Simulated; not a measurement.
Input and output of a field-response calculation (clamped ions) on BeS, NiAs type (a PAW code, r2SCAN). The geometry is the r2SCAN minimum.

input.yaml:
```yaml
crystal:
  lattice:
    - [3.3002360792, 0.0, 0.0]
    - [-1.6501180396, 2.8580882831, 0.0]
    - [0.0, 0.0, 5.255222052]
  atoms:
    - { symbol: Be, position: [0.0, 0.0, 0.0] }
    - { symbol: Be, position: [0.0, 0.0, 0.5] }
    - { symbol: S, position: [0.3333333333, 0.6666666667, 0.25] }
    - { symbol: S, position: [0.6666666667, 0.3333333333, 0.75] }
kpoints:
  mp_grid: { grid: [9, 9, 4] }
hamiltonian:
  xc: r2scan
scf:
  occupations: { method: fixed }
dielectric: {}
```

Run as `dft run input.yaml --threads 2 --pin off --max-ram 2211MiB --backend cpu --events-out ev --progress --plain --runs-dir out`. Wall time 70 s on 2 threads of Arm Neoverse V1, on a shared host; peak host memory 0.88 GiB.

What the program printed (shortened):
```
Functional definition: r2SCAN
Crystal: 4 atoms, lattice volume = 49.569 Å³
Basis set: ecut = 500 eV, 1243 PW (Γ)
Bands: 12, of which v1, the nominal top of the filled ones, is band 8 counted from 1 (7 counted from 0)
Symmetry: 24 space group operations
k-points: 95 of 324 (irreducible under 2 space group operations, time reversal used)
SCF iter   1: HF=-2000.723129 eV  Δρ=5.98e-3  dr2=1.65e-2
SCF iter   2: HF=-2000.894730 eV  Δρ=3.83e-3  dr2=6.26e-3
SCF iter   3: HF=-2000.896200 eV  Δρ=1.67e-3  dr2=1.95e-3
SCF iter   4: HF=-2000.896362 eV  Δρ=2.39e-4  dr2=2.87e-5
SCF iter   5: HF=-2000.896375 eV  Δρ=5.61e-5  dr2=1.54e-6
SCF iter   6: HF=-2000.896375 eV  Δρ=8.60e-6  dr2=3.93e-8
SCF iter   7: HF=-2000.896375 eV  Δρ=1.13e-6  dr2=7.22e-10
SCF iter   8: HF=-2000.896375 eV  Δρ=1.90e-7  dr2=2.12e-11
SCF 1 converged in 8 iterations: F = -2000.896375 eV  dr2 = 2.12e-11
SCF 1 converged in 3 iterations: F = -2000.893209 eV  dr2 = 6.34e-9
Free energy (F): -2000.896375 eV
Fermi energy:    7.939055 eV
--- Per-component energies (eV) ---
  E_band       = 28.328893
  E_kinetic    = 255.144931
  E_local      = -157.062891
  E_nonlocal   = 63.395094
  E_hartree    = 51.833157
  E_xc         = -222.390019
  E_vxc        = -235.372998
  E_paw        = -1340.290748
  E_vpaw       = -12.220410
  E_vtau       = 10.778796
  E_ewald      = -651.282314
  E_core_change = -0.243588
--- Dielectric response (ions clamped): 3 representative field directions + reference, inside a basis on a mesh of 600 k-points ---
  ε∞ (high-frequency dielectric tensor):
        7.907193     0.000000     0.000000
        0.000000     7.907193     0.000000
        0.000000     0.000000     8.509292
  Born effective charges Z* (e; rows j = field, columns β = displacement):
    site 0:
         2.67802    0.00000    0.00000
         0.00000    2.67802    0.00000
         0.00000    0.00000    2.84964
    site 1:
         2.67802    0.00000    0.00000
         0.00000    2.67802    0.00000
         0.00000    0.00000    2.84964
    site 2:
        -2.67802    0.00000    0.00000
         0.00000   -2.67802    0.00000
         0.00000    0.00000   -2.84964
    site 3:
        -2.67802    0.00000    0.00000
         0.00000   -2.67802    0.00000
         0.00000    0.00000   -2.84964
  ε∞ is read to err by 3.3e-2, Z* by 1.4e-2 e
```

The clamped-ion dielectric constant comes out as 7.91 along x and y, 8.51 along z. Born charges, averaged over directions: Be +2.74, S -2.74 e.

The calculation is spin-unpolarised, and the structure need not be a phase that has been made.
